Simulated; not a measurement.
K₂ICl, ordered on the rocksalt lattice (R-3m) with 4 atoms a cell, relaxed with r2SCAN. Space group R-3m (No. 166), trigonal; a = 4.715 Å, c = 23.291 Å in the conventional setting, 37.37 Å³ an atom. Cl is surrounded by 6 K at 3.21 Å; I is surrounded by 6 K at 3.48 Å; K is surrounded by 3 Cl at 3.21 Å and 3 I at 3.48 Å.

The axes x, y and z are those of this cell:
```
CELL_PARAMETERS angstrom
2.35742 1.36106 7.76360
-2.35742 1.36106 7.76360
0.00000 -2.72212 7.76360
ATOMIC_POSITIONS crystal
Cl 0.00000 0.00000 0.00000
I 0.50000 0.50000 0.50000
K 0.25994 0.25994 0.25994
K 0.74006 0.74006 0.74006
```

Unstrained: With PBE the gap is 3.808 eV and direct, at Γ. With r2SCAN the gap is 4.384 eV and direct, at Γ. The HSE06 gap is direct at Γ: 4.817 eV. Meshes: PBE 6×6×6, r2SCAN 6×6×6, HSE06 4×4×4. Strains are changes of length per length. After each strain the atoms were relaxed again with r2SCAN within the symmetry that the strain leaves, so tilts or polar shifts that break it weren't tested; points keep the names that they have in the unstrained zone. The calculation is spin-unpolarised, and the structure need not be a phase that has been made.

Task: Estimate what uniaxial +4.15 % along x, other directions held does to the gap.

Result: PBE: the gap goes from 3.808 to 3.732 eV (-0.076 eV); with r2SCAN the top three valence levels at Γ, grouped 2+1 from the top over 614 meV, become 1+1+1 over 559 meV. r2SCAN: the gap goes from 4.384 to 4.309 eV (-0.075 eV). The r2SCAN energy rises by 4.4 meV an atom.

Task: Estimate what biaxial +3.95 % in x and y, z held does to the gap.

Result: PBE: the gap goes from 3.808 to 3.746 eV (-0.062 eV); with r2SCAN the top three valence levels at Γ, grouped 2+1 from the top over 614 meV, become 2+1 over 432 meV. r2SCAN: the gap goes from 4.384 to 4.327 eV (-0.057 eV). HSE06: the gap goes from 4.817 to 4.748 eV (-0.069 eV). The r2SCAN energy rises by 10.7 meV an atom.

No spin-orbit coupling is included; it can move band edges with weight on the heavy atoms by tenths of an eV.

The splittings at Γ are without spin-orbit coupling, which regroups them where it is of like size or larger.

Wall time of the runs with 4 atoms in the input: PBE single point (2 runs), 4.8 to 9.4 s each on 4 threads; PBE band structure, 9.1 s on 2 threads; r2SCAN single point (3 runs), 10 to 22 s each on 2 to 4 threads; PBE relaxation, 24 s on 2 threads; r2SCAN relaxation, 36 s on 2 threads; HSE06 single point (2 runs), 2.7 to 3.8 min each on 2 to 4 threads. They ran on Arm Neoverse N1 (where recorded). The times give a sense of scale, and aren't a controlled comparison. Some hosts were shared, and the program was a development build.
